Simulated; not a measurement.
Theory: DFT PBE, scalar-relativistic, plane waves, PAW. Settings: cutoff 420 eV, Γ-centred meshes spaced at most about 0.3 Å⁻¹, and about 0.25 Å⁻¹ or finer for metals (2π included), Gaussian smearing. No spin polarisation in the final relaxations.

Temperature and zero-point effects are left out. All come from trial cells, and lower structures may exist.

Task: These unrelaxed guesses for GaAs3 are each relaxed within their symmetry. Order them by the energy at which they end, lowest first.
A.

```xyz
4
Lattice="4.4101 0.0000 0.0000 0.0000 4.4101 0.0000 0.0000 0.0000 5.2974" Properties=species:S:1:pos:R:3 pbc="T T T"
Ga    0.0000    0.0000    2.4729
As    2.2051    0.0000    0.4709
As    0.0000    2.2051    0.4709
As    2.2051    2.2051    2.1656
```

B.

```xyz
8
Lattice="5.7785 0.0000 0.0000 -2.8892 5.0043 0.0000 0.0000 0.0000 5.3797" Properties=species:S:1:pos:R:3 pbc="T T T"
Ga    0.0000    3.3362    2.6899
Ga    2.8892    1.6681    2.6899
As    1.7962    0.0000    1.1986
As   -0.8981    1.5556    1.1986
As    1.9911    3.4487    1.1986
As   -1.9911    3.4487    4.1811
As    3.9822    0.0000    4.1811
As    0.8981    1.5556    4.1811
```

C.

```xyz
4
Lattice="4.4822 0.0000 0.0000 0.0000 4.4822 0.0000 0.0000 0.0000 4.4822" Properties=species:S:1:pos:R:3 pbc="T T T"
Ga    0.0000    0.0000    0.0000
As    0.0000    2.2411    2.2411
As    2.2411    0.0000    2.2411
As    2.2411    2.2411    0.0000
```

D.

```xyz
8
Lattice="5.5864 0.0000 0.0000 0.0000 5.5864 0.0000 0.0000 0.0000 5.5864" Properties=species:S:1:pos:R:3 pbc="T T T"
Ga    2.7932    2.7932    2.7932
Ga    0.0000    0.0000    0.0000
As    2.7932    1.3966    0.0000
As    2.7932    4.1898    0.0000
As    1.3966    0.0000    2.7932
As    4.1898    0.0000    2.7932
As    0.0000    2.7932    1.3966
As    0.0000    2.7932    4.1898
```

Result: B (ends in P-31m, 0 meV/atom), A (ends in P4mm, 185 meV/atom), C (ends in Pm-3m, Cu3Au (L1_2) type, 271 meV/atom), D (ends in Pm-3n, A15 type, 0.37 eV/atom). Even the lowest end lies +0.06 eV/atom against the elements.

No dispersion correction is applied, so the spacing and binding between layers, chains or molecules are poorly described (P4mm), and this can change margins and order among such cells. Cells relaxed within their symmetry can be saddle points. Some structure types and database cells were kept out of the candidates from the start, so a known form may be missing.

Cost: 4 of the runs behind this (PBE cell relaxation; inputs of 4 to 8 atoms) needed 52 s to 7 min of wall time each, on one thread of Intel Xeon Platinum 8259CL (Skylake/Cascade Lake). Launch command: `dft run input.yaml --threads 1 --pin off --max-ram 2560MiB --backend cpu --events-out ev --progress --plain --runs-dir out`. The hosts were shared, and the program was a development build.
